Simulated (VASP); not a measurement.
## MgTe in VASP 6.6.1, single-point calculation

INCAR

```
LASPH = .TRUE.
SIGMA = 0.02
IBRION = -1
NELM = 120
EDIFF = 1E-7
PREC = Accurate
ENCUT = 350
ISIF = 2
NBANDS = 11
NSW = 0
ISMEAR = -1
LCHARG = .FALSE.
LWAVE = .FALSE.
LREAL = .FALSE.
GGA = PE
```

KPOINTS

```
KPOINTS created by Atomic Simulation Environment
0
Gamma
8 8 8
0 0 0
```

POSCAR

```
Mg Te
 1.0000000000000000
     0.0000000000000000    2.9754042787118458    2.9754042787118458
     2.9754042787118458   -0.0000000000000000    2.9754042787118458
     2.9754042787118458    2.9754042787118458    0.0000000000000000
 Mg  Te
   1   1
Cartesian
  0.0000000000000000 -0.0000000000000000 -0.0000000000000000
  2.9754042787118462  2.9754042787118462  2.9754042787118462
```

The recommended PBE PAW datasets give the neutral cell 8 valence electrons.

Command

```
mpirun -np 1 vasp_std
```

Question: How does this run end, and what does it give?

Answer: It converged. Results: gap between bands v and c on the k mesh 0.43 eV; least direct gap on the k mesh 2.17 eV; pressure 0.5 GPa. Band v is the last that the valence electrons fill when counted band by band, and c is the next.

OSZICAR

```
N       E                     dE             d eps       ncg     rms          rms(c)
DAV:   1     0.141795403960E+02    0.14180E+02   -0.24862E+03   654   0.398E+02
DAV:   2    -0.567801215587E+01   -0.19858E+02   -0.18880E+02   794   0.716E+01
DAV:   3    -0.647284694626E+01   -0.79483E+00   -0.79378E+00   793   0.152E+01
DAV:   4    -0.648138521564E+01   -0.85383E-02   -0.85380E-02   758   0.191E+00
DAV:   5    -0.648153958321E+01   -0.15437E-03   -0.15437E-03   783   0.217E-01    0.325E+00
DAV:   6    -0.631230756628E+01    0.16923E+00   -0.24428E-01   686   0.174E+00    0.215E+00
DAV:   7    -0.627391256249E+01    0.38395E-01   -0.18322E-01   701   0.158E+00    0.871E-01
DAV:   8    -0.627323508290E+01    0.67748E-03   -0.87347E-03   697   0.458E-01    0.182E-01
DAV:   9    -0.627325307006E+01   -0.17987E-04   -0.27831E-04   741   0.970E-02    0.718E-02
DAV:  10    -0.627325647886E+01   -0.34088E-05   -0.24499E-05   707   0.247E-02    0.131E-02
DAV:  11    -0.627325729309E+01   -0.81423E-06   -0.37635E-06   768   0.998E-03    0.135E-02
DAV:  12    -0.627325665477E+01    0.63832E-06   -0.12168E-07   733   0.207E-03    0.426E-03
DAV:  13    -0.627325654936E+01    0.10541E-06   -0.26593E-07   671   0.183E-03    0.787E-04
DAV:  14    -0.627325658245E+01   -0.33090E-07   -0.92058E-09   331   0.539E-04
   1 F= -.62732566E+01 E0= -.62732565E+01  d E =-.170448E-06
```

Standard output (part)

```
POSCAR found type information on POSCAR MgTe
 POSCAR found :  2 types and       2 ions
 LDA part: xc-table for (Slater+PW92), standard interpolation
 POSCAR, INCAR and KPOINTS ok, starting setup
 WAVECAR not read
 entering main loop
```

On sound settings PBE gives a gap of 0.43 eV on its mesh and a pressure of 0.5 GPa for the intended cell.

Time and hardware: the VASP run behind this (2 atoms in its input) took 10 s of wall time on one MPI rank of Intel Xeon Platinum 8488C. The host was shared, so the time is rough.
